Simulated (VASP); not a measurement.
Crystal: SnGe.

```
Sn Ge
1.0
     0.00000    2.97102    3.86612
     2.08351    0.00000    3.86612
     2.08351    2.97102    0.00000
Sn Ge
1 1
Direct
  0.00000 0.00000 0.00000
  0.50000 0.50000 0.50000
```

The cell was built by a generator and needn't be a form met in nature.

- Program: VASP 6.6.1
- Task: relaxation of cell and atoms
- Functional: PBE
- Potentials or basis: VASP PAW PBE potentials, release 64 (Sn_d, Ge_d)
- Cutoff: 520 eV
- k mesh: 7 × 7 × 7
- Occupations: gaussian, width 0.15 eV
- Spin: no spin polarisation

At the start: pressure 48.3 GPa; volume 23.93 Å³/atom.

Q: Where does the relaxation end?

A: Over 20 steps the energy falls by 2554.0 meV/atom and the volume is 24.26 Å³/atom (+1.4 %); space group Fm-3m (No. 225, to 0.05 Å).

Step by step:
| step | energy change (eV) | largest force (eV/Å) | pressure (GPa) | volume (Å³) |
| --- | --- | --- | --- | --- |
| 1 | 0.0000 | 0.0000 | 48.32 | 47.86 |
| 2 | 0.9440 | 0.0000 | -27.78 | 99.64 |
| 3 | -4.1417 | 0.0000 | -7.70 | 72.25 |
| 4 | -4.2617 | 0.0000 | -6.46 | 69.90 |
| 5 | -4.3886 | 0.0000 | -3.58 | 64.69 |
| 6 | -4.3881 | 0.0000 | -4.15 | 65.03 |
| 7 | -4.6193 | 0.0000 | -3.46 | 59.10 |
| 8 | -4.4328 | 0.0000 | 14.77 | 42.69 |
| 9 | -4.7671 | 0.0000 | -0.65 | 53.72 |
| 10 | -4.7985 | 0.0000 | 1.16 | 50.66 |
| 11 | -4.9040 | 0.0000 | 2.53 | 48.61 |
| 12 | -4.9828 | 0.0000 | 4.91 | 45.82 |
| 13 | -5.0813 | 0.0000 | 1.23 | 47.33 |
| 14 | -5.1050 | 0.0000 | -0.02 | 48.40 |
| 15 | -5.1063 | 0.0000 | -0.63 | 48.65 |
| 16 | -5.1061 | 0.0000 | -0.18 | 48.58 |
| 17 | -5.1072 | 0.0000 | -0.03 | 48.45 |
| 18 | -5.1074 | 0.0000 | 1.11 | 48.18 |
| 19 | -5.1076 | 0.0000 | 0.44 | 48.33 |
| 20 | -5.1081 | 0.0000 | 0.07 | 48.53 |

Final structure:
```yaml
crystal:
  lattice:
    - [0.00000, 2.89617, 2.90347]
    - [2.88549, 0.00000, 2.90347]
    - [2.88549, 2.89617, 0.00000]
  atoms:
    - { symbol: Sn, position: [0.00000, 0.00000, 0.00000] }
    - { symbol: Ge, position: [0.50000, 0.50000, 0.50000] }
```

The PBE cell relaxation behind this (2 atoms in its input) took 3.7 min of wall time on one MPI rank of Intel Xeon Platinum 8488C (Sapphire Rapids). The command was `mpirun -np 1 vasp_std > vasp.out`. The host was shared with other jobs.
